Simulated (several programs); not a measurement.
**MoSi₂As₄ (MoSi2N4-type monolayer) from semi-empirical methods to plane-wave DFT**

MoSi₂As₄ as a MoSi2N4-type monolayer, relaxed with r2SCAN in the unnamed code, was computed with several methods. The sheet's in-plane cell has a = 3.601 Å, b = 3.601 Å (γ = 120.0°), and its outermost atoms lie 9.81 Å apart along the normal. Mo is surrounded by 6 As at 2.55 Å; As is surrounded by 1 Si at 2.33 Å and 3 Mo at 2.55 Å; Si is surrounded by 4 As at 2.33–2.35 Å; As is surrounded by 3 Si at 2.35 Å. No spin polarisation and no zero-point or thermal motion; the cell was built from a prototype and may be hypothetical.

```
CELL_PARAMETERS angstrom
3.60109 0.00000 0.00000
-1.80055 3.11864 0.00000
0.00000 0.00000 42.68702
ATOMIC_POSITIONS crystal
Mo 0.00000 0.00000 0.30454
As 0.33333 0.66667 0.33932
As 0.33333 0.66667 0.26976
Si 0.33333 0.66667 0.39396
Si 0.33333 0.66667 0.21513
As 0.66667 0.33333 0.41944
As 0.66667 0.33333 0.18964
```
Periodic in the plane only; c spans the vacuum.

Gaps and times are for a single point on this cell. Times are rough, from shared hosts (Arm Neoverse V1; Arm Neoverse V2), and each method has its own mesh and cell size. PM6 (MOPAC), PM7 (MOPAC), GFN1-xTB (tblite), GFN2-xTB (tblite) treat a cluster of cells at its zone centre, which samples few k points: where these miss a band edge, the gap comes out too large for that reason alone. Gaps from k meshes are read at a limited set of points (mesh, symmetry points, PBE's band edges), so each method's own least gap may be somewhat smaller. xTB and the PM methods were fitted mostly to molecules, and can miss a solid's gap by electronvolts. Times of the plane-wave rungs are withheld (a dash), since they come from other jobs, hosts and meshes; the meshes of hybrids and Hartree-Fock don't converge their gaps to the digits shown. GLLB-SC's gap includes the derivative discontinuity. d marks a direct gap, i an indirect one (no mark: not told apart).

| method | kind | gap (eV) | atoms computed | processor time |
| --- | --- | --- | --- | --- |
| GFN1-xTB (tblite) | tight binding | 0.42 | cluster | – |
| GFN2-xTB (tblite) | tight binding | 0.56 | cluster | – |
| light PBE (260 eV, its own mesh) | light plane-wave | 0.59 d | 7 | 12 s |
| PM7 (MOPAC) | semi-empirical | 5.16 | cluster | – |
| PBE | semilocal | 0.60 d | 7 | – |
| PM6 (MOPAC) | semi-empirical | 3.19 | cluster | – |
| r2SCAN | semilocal | 0.67 d | 7 | – |
| GLLB-SC (GPAW) | model potential | 0.81 | 7 | – |
| PBE+SOC | semilocal | 0.50 d | 7 | – |
| HSE06 | hybrid | 0.86 d | 7 | – |
| PBE0 | hybrid | 1.44 d | 7 | – |

Against HSE06 (0.86 eV) the nearest gap at the points sampled is that of GLLB-SC (GPAW) (-0.05 eV) and the farthest that of PM7 (MOPAC) (+4.31 eV). HSE06 is only a yardstick of convenience, and nearness to it can be luck.

Only the rows marked +SOC include spin-orbit coupling.
